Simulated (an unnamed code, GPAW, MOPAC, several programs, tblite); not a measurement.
**ZrO2 (2H monolayer) from semi-empirical methods to plane-wave DFT**

A free-standing 2H monolayer of ZrO2, relaxed with r2SCAN in the unnamed code, was computed with several methods. In-plane lattice: a = 3.131 Å, b = 3.131 Å, γ = 120.0°; thickness between the outer nuclei 2.31 Å. Zr has 6 O at 2.15 Å; O has 3 Zr at 2.15 Å. Spin-unpolarised throughout. Whether this structure exists isn't addressed.

```cif
data_structure
_symmetry_space_group_name_H-M 'P 1'
_symmetry_Int_Tables_number 1
_cell_length_a 3.1309
_cell_length_b 3.1309
_cell_length_c 29.6913
_cell_angle_alpha 90.000
_cell_angle_beta 90.000
_cell_angle_gamma 120.000
_cell_volume 252.06
loop_
_atom_site_label
_atom_site_type_symbol
_atom_site_fract_x
_atom_site_fract_y
_atom_site_fract_z
_atom_site_occupancy
Zr1 Zr 0.33333 0.66667 0.30312 1
O1 O 0.66667 0.33333 0.34205 1
O2 O 0.66667 0.33333 0.26419 1
```
The sheet repeats along a and b alone.

Gaps and times are for a single point on this cell. Times are rough, from shared hosts (Arm Neoverse V1), and each method has its own mesh and cell size. PM6 (MOPAC): levels, charges or heat of formation failed a check of plausibility, so no values are given. PM6 (MOPAC), PM7 (MOPAC), GFN1-xTB (tblite), GFN2-xTB (tblite) treat a cluster of cells at its zone centre, which samples few k points: where these miss a band edge, the gap comes out too large for that reason alone. Gaps from k meshes are read at a limited set of points (mesh, symmetry points, PBE's band edges), so each method's own least gap may be somewhat smaller. xTB and the PM methods were fitted mostly to molecules, and can miss a solid's gap by electronvolts. Minimal bases can be far off for gaps. GLLB-SC's gap includes the derivative discontinuity. d marks a direct gap, i an indirect one (no mark: not told apart).

| method | kind | gap (eV) | atoms computed | processor time |
| --- | --- | --- | --- | --- |
| GFN1-xTB (tblite) | tight binding | 1.95 | 48 | – |
| PM6 (MOPAC) | semi-empirical | – | 48 | – |
| GFN2-xTB (tblite) | tight binding | 2.55 | 48 | – |
| light PBE (260 eV and a coarse mesh) | light plane-wave | 1.65 i | 3 | 3 s |
| PM7 (MOPAC) | semi-empirical | 10.56 | 48 | – |
| PBE | semilocal | 1.72 i | 3 | 11 s |
| PBE/single zeta (GPAW) | small basis | 0.94 i | 3 | – |
| r2SCAN | semilocal | 2.13 i | 3 | 26 s |
| GLLB-SC (GPAW) | model potential | 3.95 | 3 | – |

Against r2SCAN (2.13 eV) and with closed or daggered gaps left aside, the nearest gap at the points sampled is that of GFN1-xTB (tblite) (-0.18 eV) and the farthest that of PM7 (MOPAC) (+8.43 eV). r2SCAN is only a yardstick of convenience: semilocal gaps usually lie below measured ones, which GLLB-SC and hybrids aim to mend.
